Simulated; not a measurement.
These are results of an electronic-structure code, DFT PBE, scalar-relativistic, plane waves, PAW, and for the lanthanide a 4f-in-core norm-conserving potential, not measurements. Settings: cutoff 690 eV, Γ-centred meshes spaced at most about 0.3 Å⁻¹, and about 0.25 Å⁻¹ or finer for metals (2π included), Gaussian smearing. No spin polarisation.

Energies over the elements count from the elements' standard structures at the same level, with no fitted energy shifts.

Temperature and zero-point effects are left out. Only the structures computed here compete, so a lower one can exist. An odd number of valence electrons (the lanthanide is held trivalent, its 4f shell in the core) allows no gap without spin; another valence of the lanthanide, a larger cell or a magnetic state could open one. The reference form of S is held partly by dispersion forces, which this level lacks.

A search for TbS gave 4 distinct relaxed structures, 1 of them from databases. Coordination counts S atoms around Tb (those within 1.25 times the shortest such distance or 1.15 times the sum of covalent radii, 1.27 where that leaves under three).

Question: What is the best candidate for TbS?

Answer: The one with the rock salt type, space group Fm-3m (No. 225), reached from: a cell as deposited in COD. It has a = 5.546 Å, 21.3 Å³/atom, no gap on the mesh. Tb has 6 S at 2.77 Å; around S lie 6 Tb at 2.77 Å. Its energy over the elements is −2.00 eV/atom. It is a structure that the Crystallography Open Database (COD) lists.

```xyz
2
Lattice="0.0000 2.7728 2.7728 2.7728 0.0000 2.7728 2.7728 2.7728 0.0000" Properties=species:S:1:pos:R:3 pbc="T T T"
Tb    0.0000    0.0000    0.0000
S     2.7728    2.7728    2.7728
```

Question: How much higher is the F-43m structure with 28.9 Å³/atom and coordination Tb 4 (reached from: SiGe type (F-43m))?

Answer: 0.43 eV/atom. It has the zinc blende type. It has no gap on its mesh.

Question: How much higher is the Pm-3m structure with 19.9 Å³/atom and coordination Tb 8 (reached from: SrHg type (Pm-3m))?

Answer: 0.35 eV/atom. It has the caesium chloride type. It has no gap on its mesh.

Some structure types and database cells were kept out of the candidates from the start, so a known form may be missing.

The lanthanide is trivalent by construction, without f bands, f moments or other valences. The reference runs of the other elements, and any phases without the lanthanide, used 420 eV, which shifts energies against them by under 10 meV/atom. The lanthanide's reference is the lowest of its hcp, dhcp and fcc cells.
